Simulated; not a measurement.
# CoSi2/AlP/NiSi2: conductance against the thickness of the layer

Aim: the conductance of CoSi2/AlP/NiSi2 junctions as the barrier thickens. The lower electrode is CoSi2 fluorite(111) turned by 180 degrees (type B), the upper one NiSi2 fluorite(111); the barrier is AlP zinc blende(111) (whole bilayers). In the first transport cell, after relaxation, the nearest pair of electrode and barrier is Si–P at 2.30 Å, along the normal, at the lower face and Si–Al at 2.50 Å, along the normal, at the upper one. All share a net of side 3.79 Å, which strains the lower electrode by +0.0 %, the upper one by -1.3 % and the barrier by -2.7 %, against typed lattice constants near PBE's. The first steps treat the bulk electrodes alone.

Main program and level: unnamed code; PBE DFT, plane waves, PAW files, in the first sound run; inputs show where later runs differ.

## (1) Set-up

The structure is cubic, space group Fm-3m (No. 225). Conventional cell: a = 5.360 Å, b = 5.360 Å, c = 5.360 Å, α = 90.00°, β = 90.00°, γ = 90.00°. Nearest to Si lie 4 Co at 2.32 Å. Nearest to Co lie 8 Si at 2.32 Å. Farther neighbours are not listed.

As a file:

```cif
data_structure
_symmetry_space_group_name_H-M 'Fm-3m'
_symmetry_Int_Tables_number 225
_cell_length_a 5.3599
_cell_length_b 5.3599
_cell_length_c 5.3599
_cell_angle_alpha 90.000
_cell_angle_beta 90.000
_cell_angle_gamma 90.000
_cell_volume 153.99
loop_
_atom_site_label
_atom_site_type_symbol
_atom_site_symmetry_multiplicity
_atom_site_Wyckoff_symbol
_atom_site_fract_x
_atom_site_fract_y
_atom_site_fract_z
_atom_site_occupancy
Si1 Si 8 c 0.25000 0.25000 0.75000 1
Co1 Co 4 a 0.00000 0.00000 0.00000 1
```

## (2) The strained electrode

The electrode is held to the junction's net and relaxed along the normal; its spacing is used for the ideal lead layers.

File input.yaml:

```yaml
crystal:
  lattice:
    - [3.79, 0.0, 0.0]
    - [-1.895, 3.2822362803, 0.0]
    - [0.0, 0.0, 9.283950671]
  atoms:
    - { symbol: Si, position: [0.0, 0.0, 0.0] }
    - { symbol: Co, position: [0.6666666667, 0.3333333333, 0.0833333333] }
    - { symbol: Si, position: [0.3333333333, 0.6666666667, 0.1666666667] }
    - { symbol: Si, position: [0.6666666667, 0.3333333333, 0.3333333333] }
    - { symbol: Co, position: [0.3333333333, 0.6666666667, 0.4166666667] }
    - { symbol: Si, position: [0.0, 0.0, 0.5] }
    - { symbol: Si, position: [0.3333333333, 0.6666666667, 0.6666666667] }
    - { symbol: Co, position: [0.0, 0.0, 0.75] }
    - { symbol: Si, position: [0.6666666667, 0.3333333333, 0.8333333333] }
kpoints:
  mp_grid: { grid: [12, 12, 3] }
scf:
  occupations: { method: fermi_dirac, width: 0.1 }
  max_iter: 150
hamiltonian:
  xc: pbe
relax:
  f_tol: 0.01
  max_steps: 40
  cell: { fix: [a, b, angles] }
```

Launch:

```bash
$ dft run input.yaml --threads 8 --pin off --max-ram 24576MiB --backend cpu --events-out ev --progress --plain --runs-dir out
```

Numbers of over 12 decimals in the logs are rounded to 6 here.

The log of the run:

```text
Engine: dft, aarch64-unknown-linux-gnu
Pseudopotentials: kind: paw
Pseudopotential: Si, paw, valence charge 4, recommended cutoff 420 eV (normal), Si.paw
Pseudopotential: Co, paw, valence charge 17, recommended cutoff 420 eV (normal), Co.paw
Functional definition: PBE
  parameter kappa = 0.804
  parameter beta = 0.066725
  exchange = pbe_x(kappa = kappa, mu = beta*pi^2/3)
  correlation = pbe_c(beta = beta)
Crystal: 9 atoms, lattice volume = 115.489 Å³
Basis set: ecut = 420 eV, 2263 PW (Γ), exchange–correlation on 54×54×128 points (8 copies of the dense FFT grid, shifted against one another)
Bands: 47, of which v1, the nominal top of the filled ones, is band 38 counted from 1 (37 counted from 0)
Symmetry: 36 space group operations
Space group: R-3m (ITA 166), of the structure as read, at distance tolerance 4.9e-5 Å
k-points: 50 of 432
Non-local potential: Si, projectors of the file, l = 0: 2, l = 1: 2, l = 2: 2
Non-local potential: Co, projectors of the file, l = 0: 3, l = 1: 2, l = 2: 3, l = 3: 1
PAW form: soft (Blöchl's): semilocal exchange-correlation on the pseudo side does not see the compensation charge
PAW one-centre angular grid: Si, 110 points (default); XC on 64 Gauss nodes
PAW one-centre angular grid: Co, 590 points (default); XC on 64 Gauss nodes
Initial density: superposition of atomic densities (neutral atoms: chi_scale 0, normalization atom), corrected by the library's trained network
Initial wavefunctions: pseudopotential atomic-orbital guess
Functional: x = pbe(κ = 0.804, μ = 0.219515), c = pbe(β = 0.066725)
SCF iter   1: F=—  HF=-19197.599360 eV  |F-HF|=—  |Δ(HF+E_count)|=         —  Δρ=5.14e-3  dr2=3.20e-2  ethr=1.77e-3  ⟨swp⟩=7.2  Hψ=9819  notcnv=0  defer=5
preconditioner: auto → Kerker (q_TF=auto, 2.539 Å⁻¹)  [metal: Δε(μ)=0.034 eV  Ē_g=7.159 eV  σ=0.100 eV  W_gap=0.08  n_scr=36 (ndim 8)  ℏωp=24.7 eV  f_vac=0.003  D(μ)=2.88/eV (n_scr^D=24)]
SCF iter   2: F=—  HF=-19197.598567 eV  |F-HF|=—  |Δ(HF+E_count)|=   7.93e-4  Δρ=3.70e-3  dr2=1.84e-2  ethr=4.27e-5  ⟨swp⟩=1.8  Hψ=3257  notcnv=0  defer=7
SCF iter   3: F=—  HF=-19197.599733 eV  |F-HF|=—  |Δ(HF+E_count)|=   1.17e-3  Δρ=5.10e-3  dr2=1.98e-2  ethr=2.45e-5  ⟨swp⟩=2.0  Hψ=3289  notcnv=0  defer=9
SCF iter   4: F=—  HF=-19197.598310 eV  |F-HF|=—  |Δ(HF+E_count)|=   1.42e-3  Δρ=2.27e-3  dr2=4.23e-3  ethr=2.45e-5  ⟨swp⟩=1.0  Hψ=2295  notcnv=0  defer=9
SCF iter   5: F=—  HF=-19197.598059 eV  |F-HF|=—  |Δ(HF+E_count)|=   2.51e-4  Δρ=1.00e-3  dr2=8.12e-4  ethr=5.63e-6  ⟨swp⟩=1.0  Hψ=2295  notcnv=0  defer=9
SCF iter   6: F=—  HF=-19197.598008 eV  |F-HF|=—  |Δ(HF+E_count)|=   5.14e-5  Δρ=1.72e-4  dr2=2.54e-5  ethr=1.08e-6  ⟨swp⟩=1.9  Hψ=2653  notcnv=0  defer=9
SCF iter   7: F=—  HF=-19197.597964 eV  |F-HF|=—  |Δ(HF+E_count)|=   4.37e-5  Δρ=5.28e-5  dr2=2.54e-6  ethr=3.39e-8  ⟨swp⟩=2.2  Hψ=3289  notcnv=0  defer=9
SCF iter   8: F=-19197.597964 eV  HF=-19197.597964 eV  |F-HF|=6.46e-8  |Δ(HF+E_count)|=   5.60e-8  Δρ=9.54e-6  dr2=7.22e-8  ethr=1.33e-10  ⟨swp⟩=3.5  Hψ=9910  notcnv=0
SCF 1 converged in 8 iterations: F = -19197.597964 eV  dr2 = 7.22e-8
  greatest PAW one-centre occupation: 1.000 electrons in one spin orbital (limit 2), on the Co atom at site 7 (counted from 0), in its partial waves of l = 0
relax step   1: F+E_penalty+E_count = -19197.59796371 eV  Δ(F+E_penalty+E_count) = +0.000e0 eV  max|allowed force component| = 1.347e-2 eV/Å  Δτ_max = 0.0000 Å  P = +0.036 GPa  Ω = 115.489 Å³  fix = [a, b, alpha, beta, gamma]  reactions: a +0.157, b +0.157 GPa  (8 SCF iters, dr2 threshold 1.00e-7 eV, accepted)
Crystal: 9 atoms, lattice volume = 115.427 Å³
Initial density: handed on by an earlier stage of this run
Initial wavefunctions: those handed on with the density
iter 1 solved again at ethr=5.57e-9 eV; its pass at ethr=3.10e-3 eV (dr2=4.18e-6 eV) is discarded
SCF iter   1: F=—  HF=-19197.598145 eV  |F-HF|=—  |Δ(HF+E_count)|=         —  Δρ=9.10e-5  dr2=4.55e-6  ethr=5.57e-9  ⟨swp⟩=3.3  Hψ=11513  notcnv=0
preconditioner: auto → Kerker (q_TF=auto, 2.539 Å⁻¹)  [metal: Δε(μ)=0.028 eV  Ē_g=7.172 eV  σ=0.100 eV  W_gap=0.07  n_scr=36 (ndim 8)  ℏωp=24.7 eV  f_vac=0.000  D(μ)=2.85/eV (n_scr^D=24)]
SCF iter   2: F=—  HF=-19197.598101 eV  |F-HF|=—  |Δ(HF+E_count)|=   4.45e-5  Δρ=4.98e-5  dr2=1.94e-6  ethr=5.57e-9  ⟨swp⟩=1.0  Hψ=2352  notcnv=0
SCF iter   3: F=—  HF=-19197.598100 eV  |F-HF|=—  |Δ(HF+E_count)|=   1.55e-7  Δρ=1.18e-5  dr2=2.03e-7  ethr=2.58e-9  ⟨swp⟩=1.2  Hψ=2604  notcnv=0
iter 4 did not close the SCF: its close was put off for the readings that it lacked (scf_convergence_deferred on its scf_iter line)
SCF iter   4: F=-19197.598100 eV  HF=-19197.598100 eV  |F-HF|=1.78e-8  |Δ(HF+E_count)|=   5.86e-9  Δρ=5.19e-6  dr2=3.85e-8  ethr=2.71e-10  ⟨swp⟩=2.3  Hψ=3483  notcnv=0
iter 5 did not close the SCF: its close was put off for the readings that it lacked (scf_convergence_deferred on its scf_iter line)
SCF iter   5: F=-19197.598100 eV  HF=-19197.598100 eV  |F-HF|=2.29e-9  |Δ(HF+E_count)|=   7.07e-9  Δρ=3.14e-6  dr2=9.51e-9  ethr=5.14e-11  ⟨swp⟩=2.0  Hψ=3290  notcnv=0
SCF iter   6: F=-19197.598100 eV  HF=-19197.598100 eV  |F-HF|=1.16e-10  |Δ(HF+E_count)|=   1.98e-9  Δρ=8.96e-7  dr2=6.44e-10  ethr=1.27e-11  ⟨swp⟩=2.0  Hψ=6844  notcnv=0
SCF 2 converged in 6 iterations: F = -19197.598100 eV  dr2 = 6.44e-10
relax step   2: F+E_penalty+E_count = -19197.59810050 eV  Δ(F+E_penalty+E_count) = -1.368e-4 eV  max|allowed force component| = 9.292e-3 eV/Å  Δτ_max = 0.0008 Å  P = +0.133 GPa  Ω = 115.427 Å³  energy of the carried Pulay correction = +2.742e-5 eV  fix = [a, b, alpha, beta, gamma]  reactions: a +0.232, b +0.232 GPa  (6 SCF iters, dr2 threshold 1.07e-7 eV, accepted)
Crystal: 9 atoms, lattice volume = 115.377 Å³
iter 1 solved again at ethr=8.70e-9 eV; its pass at ethr=3.10e-3 eV (dr2=6.53e-6 eV) is discarded
SCF iter   1: F=—  HF=-19197.598209 eV  |F-HF|=—  |Δ(HF+E_count)|=         —  Δρ=9.63e-5  dr2=6.53e-6  ethr=8.70e-9  ⟨swp⟩=2.6  Hψ=10463  notcnv=0
preconditioner: auto → Kerker (q_TF=auto, 2.539 Å⁻¹)  [metal: Δε(μ)=0.030 eV  Ē_g=7.175 eV  σ=0.100 eV  W_gap=0.07  n_scr=36 (ndim 8)  ℏωp=24.7 eV  f_vac=0.000  D(μ)=2.85/eV (n_scr^D=24)]
SCF iter   2: F=—  HF=-19197.598164 eV  |F-HF|=—  |Δ(HF+E_count)|=   4.49e-5  Δρ=5.52e-5  dr2=2.76e-6  ethr=8.70e-9  ⟨swp⟩=1.0  Hψ=2350  notcnv=0
SCF iter   3: F=—  HF=-19197.598164 eV  |F-HF|=—  |Δ(HF+E_count)|=   3.83e-7  Δρ=1.20e-5  dr2=1.52e-7  ethr=3.68e-9  ⟨swp⟩=2.3  Hψ=3367  notcnv=0
SCF iter   4: F=—  HF=-19197.598164 eV  |F-HF|=—  |Δ(HF+E_count)|=   1.20e-8  Δρ=4.22e-6  dr2=2.97e-8  ethr=2.02e-10  ⟨swp⟩=2.1  Hψ=3562  notcnv=0
iter 5 did not close the SCF: its close was put off for the readings that it lacked (scf_convergence_deferred on its scf_iter line)
SCF iter   5: F=-19197.598164 eV  HF=-19197.598164 eV  |F-HF|=5.46e-10  |Δ(HF+E_count)|=   7.18e-9  Δρ=2.64e-6  dr2=7.15e-9  ethr=3.97e-11  ⟨swp⟩=2.0  Hψ=3262  notcnv=0
SCF iter   6: F=-19197.598164 eV  HF=-19197.598164 eV  |F-HF|=4.73e-11  |Δ(HF+E_count)|=   1.93e-9  Δρ=7.43e-7  dr2=6.09e-10  ethr=9.53e-12  ⟨swp⟩=2.5  Hψ=7718  notcnv=0
SCF 3 converged in 6 iterations: F = -19197.598164 eV  dr2 = 6.09e-10
relax step   3: F+E_penalty+E_count = -19197.59816391 eV  Δ(F+E_penalty+E_count) = -6.342e-5 eV  max|allowed force component| = 1.409e-3 eV/Å  Δτ_max = 0.0011 Å  P = +0.211 GPa  Ω = 115.377 Å³  energy of the carried Pulay correction = +4.952e-5 eV  fix = [a, b, alpha, beta, gamma]  reactions: a +0.308, b +0.308 GPa  (6 SCF iters, dr2 threshold 1.05e-8 eV, accepted)
Initial wavefunctions: pseudopotential atomic-orbital guess (no wavefunctions were taken with the density)
iter 1 solved again at ethr=4.41e-6 eV; its pass at ethr=3.10e-3 eV (dr2=3.30e-3 eV) is discarded
SCF iter   1: F=—  HF=-19197.598175 eV  |F-HF|=—  |Δ(HF+E_count)|=         —  Δρ=4.41e-6  dr2=4.11e-9  ethr=4.41e-6  ⟨swp⟩=2.9  Hψ=14659  notcnv=0
eigensolver tolerance schedule: the retry pair's looser diagonalisation over-reported the residual by 803901.53 of it (diagonalisation noise at an unbounded share of the residual, at the tolerance the schedule requests for it); recorded, not acted on — ethr = c·dr2/N_el stays at c = 1.0e-1
preconditioner: auto → Kerker (q_TF=auto, 2.539 Å⁻¹)  [metal: Δε(μ)=0.029 eV  Ē_g=7.175 eV  σ=0.100 eV  W_gap=0.07  n_scr=36 (ndim 8)  ℏωp=24.7 eV  f_vac=0.000  D(μ)=2.85/eV (n_scr^D=24)]
SCF iter   2: F=—  HF=-19197.598124 eV  |F-HF|=—  |Δ(HF+E_count)|=   5.02e-5  Δρ=1.77e-6  dr2=1.70e-9  ethr=5.48e-12  ⟨swp⟩=4.0  Hψ=6975  notcnv=0
SCF iter   3: F=—  HF=-19197.598124 eV  |F-HF|=—  |Δ(HF+E_count)|=  7.64e-11  Δρ=8.33e-7  dr2=6.67e-10  ethr=2.27e-12  ⟨swp⟩=2.0  Hψ=4217  notcnv=0
SCF iter   4: F=—  HF=-19197.598124 eV  |F-HF|=—  |Δ(HF+E_count)|=  6.55e-11  Δρ=4.80e-7  dr2=1.67e-10  ethr=1.00e-12  ⟨swp⟩=2.1  Hψ=3198  notcnv=0
iter 5 did not close the SCF: its close was put off for the readings that it lacked (scf_convergence_deferred on its scf_iter line)
SCF iter   5: F=-19197.598124 eV  HF=-19197.598124 eV  |F-HF|=1.82e-11  |Δ(HF+E_count)|=  3.64e-12  Δρ=1.71e-7  dr2=3.81e-11  ethr=1.00e-12  ⟨swp⟩=1.0  Hψ=2350  notcnv=0
iter 6 did not close the SCF: its close was put off for the readings that it lacked (scf_convergence_deferred on its scf_iter line)
SCF iter   6: F=-19197.598124 eV  HF=-19197.598124 eV  |F-HF|=1.09e-11  |Δ(HF+E_count)|=  1.82e-11  Δρ=1.10e-7  dr2=1.04e-11  ethr=1.00e-12  ⟨swp⟩=1.0  Hψ=2350  notcnv=0
iter 7 did not close the SCF: its close was put off for the readings that it lacked (scf_convergence_deferred on its scf_iter line)
SCF iter   7: F=-19197.598124 eV  HF=-19197.598124 eV  |F-HF|=1.09e-11  |Δ(HF+E_count)|=    0.00e0  Δρ=4.08e-8  dr2=1.55e-12  ethr=1.00e-12  ⟨swp⟩=1.0  Hψ=2350  notcnv=0
iter 8 did not close the SCF: its close was put off for the readings that it lacked (scf_convergence_deferred on its scf_iter line)
SCF iter   8: F=-19197.598124 eV  HF=-19197.598124 eV  |F-HF|=3.64e-12  |Δ(HF+E_count)|=  3.64e-12  Δρ=1.51e-8  dr2=1.99e-13  ethr=1.00e-12  ⟨swp⟩=1.0  Hψ=2350  notcnv=0
SCF iter   9: F=-19197.598124 eV  HF=-19197.598124 eV  |F-HF|=0.00e0  |Δ(HF+E_count)|=  3.64e-12  Δρ=4.78e-9  dr2=1.87e-14  ethr=1.00e-12  ⟨swp⟩=1.0  Hψ=4901  notcnv=0
SCF 4 converged in 9 iterations: F = -19197.598124 eV  dr2 = 1.87e-14
relax step   4: F+E_penalty+E_count = -19197.59812448 eV  Δ(F+E_penalty+E_count) = +3.944e-5 eV  max|allowed force component| = 1.413e-3 eV/Å  Δτ_max = 0.0000 Å  P = +0.211 GPa  Ω = 115.377 Å³  fix = [a, b, alpha, beta, gamma]  reactions: a +0.308, b +0.308 GPa  stress off target by 1.65e-2 GPa on what of the cell is left free  SCF on the basis re-selected at this cell (its energy is not comparable with the rows above)  (9 SCF iters)
basis re-selected at this cell: Δ(F+E_penalty+E_count) = +3.944e-5 eV, ΔP = -0.001 GPa vs the last step (what re-selecting the basis moved, of the pressure what is left beyond the Pulay correction that the steps carried, after the strain that the cell walked since its last selection, with what the two solves' SCF thresholds leave and, on support functions, any second-order correction that the steps lacked; it is no m [...]
SCF converged after 9 iterations
Free energy (F): -19197.598124 eV
Harris-Foulkes:  -19197.598124 eV  (|F-HF|=0.00e0)
Internal energy: -19197.500720 eV  (E = F + TS)
E sigma→0 (E₀):  -19197.549422 eV
Entropy (-TS):   -0.097404 eV (-10.823 meV/atom)
Fermi energy:    12.858932 eV
--- Per-component energies (eV) ---
  E_band       = -853.648307
  E_kinetic    = 1642.316520
  E_local      = -12292.666121  (includes V_loc(G=0)·N_el)
  E_nonlocal   = 1503.684763
  E_hartree    = 5348.254374
  E_xc         = -822.203579
  E_vxc        = -915.638002  (∫ρ·V_xc dr)
  E_paw        = -7624.287514  (= ΣΔE_a)
  E_vpaw       = -1487.854680  (= ΣTr[D̂ρ^β])
  E_aug_tail   = 0.000468  (compensation charges beyond the density's cutoff)
  E_ewald      = -6952.599630
  E_smearing   = -0.097404  (= −TS)
  E_closure    = -0.000000  (closes the sum)
  Σ components = -19197.598124   (vs F -19197.598124, Δ=0.00e0)
--- Forces (eV/Å), atoms counted from 1 ---
  atom   1  Si    -0.00000000     0.00000000     0.00141315
  atom   2  Co    -0.00000000    -0.00000000    -0.00000000
  atom   3  Si     0.00000000    -0.00000000    -0.00141315
  atom   4  Si    -0.00000000     0.00000000     0.00141315
  atom   5  Co    -0.00000000    -0.00000000     0.00000000
  atom   6  Si    -0.00000000    -0.00000000    -0.00141315
  atom   7  Si    -0.00000000     0.00000000     0.00141315
  atom   8  Co    -0.00000000     0.00000000     0.00000000
  atom   9  Si     0.00000000    -0.00000000    -0.00141315
  max |Σ_I F_I| component: 6.17e-17 eV/Å
--- Stress (GPa, compression-positive) ---
        0.307715      -0.000000       0.000000
       -0.000000       0.307715       0.000000
       -0.000000       0.000000       0.016473
  P = ⅓ Tr σ = 0.2106 GPa (2.106 kbar)
--- Relaxed structure (3 steps of the walk, 3 accepted, 1 SCFs on fresh bases) ---
  F+E_penalty+E_count = -19197.59812448 eV   max|allowed force component| = 1.413e-3 eV/Å   (the final SCF, on the basis selected at the relaxed cell)
  cell:  # Å, volume = 115.3769 Å³
    - [3.790000, 0, 0.0]
    - [-1.895000, 3.282236, 0.0]
    - [0.0, 0.0, 9.274915]
  atoms:
    - { symbol: Si, position: [0, 0, 0.000203447] }
    - { symbol: Co, position: [0.666667, 0.333333, 0.083333] }
    - { symbol: Si, position: [0.333333, 0.666667, 0.166463] }
    - { symbol: Si, position: [0.666667, 0.333333, 0.333537] }
    - { symbol: Co, position: [0.333333, 0.666667, 0.416667] }
    - { symbol: Si, position: [0, 0, 0.499797] }
    - { symbol: Si, position: [0.333333, 0.666667, 0.666870] }
    - { symbol: Co, position: [0, 0, 0.750000] }
    - { symbol: Si, position: [0.666667, 0.333333, 0.833130] }
```

Run time: 8.4 s. Hardware: 8 threads of Arm Neoverse V2, shared host; peak memory 0.71 GiB.

This run has no spin polarisation, although Co can carry a moment.

Little changed from the start: no atom moved by 0.005 Å and no cell edge by 0.1 %.

Numbers from this step:

* free energy: -19197.5981 eV
* Fermi energy: 12.86 eV
* pressure: 0.2106 GPa

(Continued in part 2 of 6.)

[Logs are printed without paths, hosts, clocks, repeated set-up lines and the standing remarks that a program may print on its own settings, such as how far it seeks lower states.]

[Hosts, paths, dates, database ids (printed as entryN), source tags and the programs' standing remarks are cut or masked in the printed files.]
